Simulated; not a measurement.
All numbers below come from DFT PBE, scalar-relativistic, plane waves, PAW. All cells share a 420 eV cutoff and Γ-centred k meshes spaced about 0.3 Å⁻¹ or finer (0.25 for metals, 2π included). No spin polarisation.

Temperature and zero-point effects are left out.

Two relaxed structures of Al₅P₂:

A.

```xyz
7
Lattice="-1.9509 1.9509 9.4983 1.9509 -1.9509 9.4983 1.9509 1.9509 -9.4983" Properties=species:S:1:pos:R:3 pbc="T T T"
Al    0.0000    0.0000    0.0000
Al    0.0000    0.0000    6.6874
Al    0.0000    0.0000   12.3091
Al    1.9509    0.0000    4.7491
Al    0.0000    1.9509    4.7491
P     0.0000    1.9509    8.1191
P     0.0000    1.9509    1.3792
```

B.

```xyz
7
Lattice="1.7541 1.0127 11.8073 -1.7541 1.0127 11.8073 0.0000 -2.0255 11.8073" Properties=species:S:1:pos:R:3 pbc="T T T"
Al    0.0000    0.0000    7.8943
Al    0.0000    0.0000   27.5275
Al    0.0000    0.0000   10.7887
Al    0.0000    0.0000   24.6331
Al    0.0000    0.0000   17.7109
P     0.0000    0.0000    2.4531
P     0.0000    0.0000   32.9687
```

Question: Which would you expect to be lower, and how large is the difference?

Answer: A is lower, by 32 meV/atom. A has space group I-4m2 (No. 119), 20.7 Å³/atom and no gap on its mesh; B has space group R-3m (No. 166), 18.0 Å³/atom and no gap. Counting Al atoms around P (those within 1.25 times the shortest such distance or 1.15 times the sum of covalent radii, 1.27 where that leaves under three), A has P 4 and B has P 6. The lower one is the more open, so pressure narrows the difference. In A, around Al on a site of symmetry -4m2 lie 4 P at 2.39 Å and 12 Al at 3.90–3.94 Å; Al on a site of symmetry 2mm has 2 P at 2.42 Å and 4 Al at 2.75 Å; P is surrounded by 4 Al at 2.39–2.42 Å; 2 more sites not described. In B, Al on a site of symmetry 3m is surrounded by 3 P at 2.50 Å and 4 Al at 2.84–2.89 Å; Al on a second site of symmetry 3m has 3 P at 2.48 Å and 4 Al at 2.87–2.89 Å; around P lie 6 Al at 2.48–2.50 Å; 1 more site not described. Both come from trial cells of a structure search, whose lowest cell (P-4m2, 20.7 Å³/atom) lies 13 meV/atom below the lower of the two.

In I-4m2, R-3m an odd number of electrons in the primitive cell allows no gap without spin; a larger cell or a magnetic state could open one. With atoms moved at random, A came back. B had no clear such test and can be a saddle point. Some types were kept out of the candidates beforehand, so the set may lack a known form.

Time and hardware: 3 of the runs behind this (PBE cell relaxation; inputs of 7 atoms) took 35 to 86 s of wall time each, on one thread of Intel Xeon 6975P-C (Granite Rapids). Launch command: `dft run input.yaml --threads 1 --pin off --max-ram 2560MiB --backend cpu --events-out ev --progress --plain --runs-dir out`. The hosts were shared with other jobs. The program was a development build.
